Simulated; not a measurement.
## A decomposition energy, worked out: CdS2

Theory: DFT PBE, scalar-relativistic, plane waves, PAW. All cells share a 420 eV cutoff and Γ-centred k meshes spaced about 0.3 Å⁻¹ or finer (0.25 for metals, 2π included). No spin polarisation.

Energies over the elements count from the elements' standard structures at the same level, with no fitted energy shifts.

All energies are static (0 K, no zero-point motion). The reference form of S is held partly by dispersion forces, which this level lacks.

A trial structure of CdS2 (reached from: a cell proposed by chemical analogy; relaxed: space group Pa-3 (No. 205), a = 6.403 Å) has a formation energy of -0.341 eV/atom. It holds S–S pairs (shortest 2.09 Å). At its composition the lowest mixture among the elements and 3 reference phases computed alike (others may be missing) consists of these:

```json
{"phase": "S (solid)", "source": "element", "ΔE_f (eV/atom)": "-0.001"}
{"phase": "CdS (P6_3mc)", "source": "COD", "ΔE_f (eV/atom)": "-0.660"}
```

The lowest database cell of S (-0.001) lies slightly below the reference, hence the non-zero entry.

Problem. Write the balanced decomposition and find its energy per atom, per formula unit and per mole of formula units.

Solution. Balancing Cd and S gives CdS2 → S + CdS. The left side holds 3 atoms, and the products take 1/3 (S) and 2/3 (CdS) of them. The mixture therefore lies at 1/3 × (-0.001) + 2/3 × (-0.660) = -0.440 eV/atom. The reaction energy is -0.440 − (-0.341) = -0.099 eV/atom. Times 3 atoms that is -0.297 eV per CdS2, and times 96.485 it is -29 kJ per mole of CdS2. Decomposition is downhill, so the trial structure is unstable against this mixture.
